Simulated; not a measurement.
# A series in volume scale on BiSb

Results calculated with an electronic-structure code, not measured. Periodic Kohn-Sham DFT of a crystal at fixed atoms, scaled to volume_scale times the given cell; pressure positive in compression, energy less spherical unpolarised free atoms, largest_vzz the field gradient of largest size among the nuclei.

The cell before it is scaled or strained (space group Fm-3m, No. 225):
```
BiSb
1.0
      0.0000     3.1967     3.1967
      3.1967     0.0000     3.1967
      3.1967     3.1967     0.0000
Bi Sb
1 1
Direct
  0.00000 0.00000 0.00000
  0.50000 0.50000 0.50000
```

Settings of every row: method all-electron LAPW; functional PBE; relativity scalar; k mesh 10x10x10; filling fermi-dirac; smearing width 0.05 eV; basis error target 0.25 meV/atom; nucleus gaussian.

Atom start moment: 0 on all atoms.

Limits: no spin-orbit coupling on heavy atoms; the cell comes from a prototype or a list of computed structures and needn't be the stable phase.

```csv
row,volume scale,V (Å³/atom),energy less free atoms (eV/atom),pressure (GPa)
1,0.95,31.033,-3.9472,2.997
2,0.975,31.85,-3.9583,1.422
3,1,32.666,-3.962,0.053
4,1.025,33.483,?,?
5,1.05,34.3,-3.9507,-2.171
```

Question: what energy less free atoms and pressure should row 4 give?

Worked fit of energy less free atoms. Take u = (V_r/V)^(2/3) − 1 with V_r = 32.258 Å³ an atom, which is twice the finite (Eulerian) strain; such expansions in the strain, on which the Birch-Murnaghan equation of state is built, carry the rest volume and the bulk modulus. The shown rows have u = 0.02615, 0.00852, -0.00834, -0.04009. Least squares give energy less free atoms = −3.96101 + 0.2181 × u + 11.855 × u² eV/atom; a straight line predicts inner rows, each left out in turn, worse (root mean square 0.0081 against 1.4e-05 eV/atom). All shown rows lie on it to the printed digit. Its lowest point lies at u = -0.0092, or V = 32.71 Å³ an atom, and the curvature there gives the bulk modulus at fixed shape and fractions, B = (4/9)(1 + u)² E″(u)/V = 50.7 GPa. The withheld row has u = -0.02454, so the fit gives −3.96101 + 0.2181 × (-0.02454) + 11.855 × (-0.02454)² = -3.9592 eV/atom.

The calculation gave -3.9592 eV/atom. The fit meets it to the printed digit.

Worked fit of pressure. Take u = (V_r/V)^(2/3) − 1 with V_r = 32.258 Å³ an atom, which is twice the finite (Eulerian) strain; such expansions in the strain, on which the Birch-Murnaghan equation of state is built, carry the rest volume and the bulk modulus. The shown rows have u = 0.02615, 0.00852, -0.00834, -0.04009. Least squares give pressure = 0.7138 + 81.242 × u + 231.65 × u² GPa; a straight line predicts inner rows, each left out in turn, worse (root mean square 0.16 against 0.0016 GPa). The rows lie off it by 0.000, -0.001, 0.001, 0.000. The pressure vanishes at u = -0.0090, or V = 32.7 Å³ an atom, and there the bulk modulus at fixed shape and fractions is B = −V dP/dV = (2/3)(1 + u) dP/du = 50.9 GPa. The withheld row has u = -0.02454, so the fit gives 0.7138 + 81.242 × (-0.02454) + 231.65 × (-0.02454)² = -1.140 GPa.

The calculation gave -1.137 GPa. The fit lies 0.003 GPa (0.058 % of the column's range) below it; its largest miss of a shown row is 0.001 GPa.

Run times: 5 timed runs behind this (inputs of 2 atoms) needed 17 to 25 s of wall time each (median 20 s), on one thread (processor not recorded). The program was a development build.
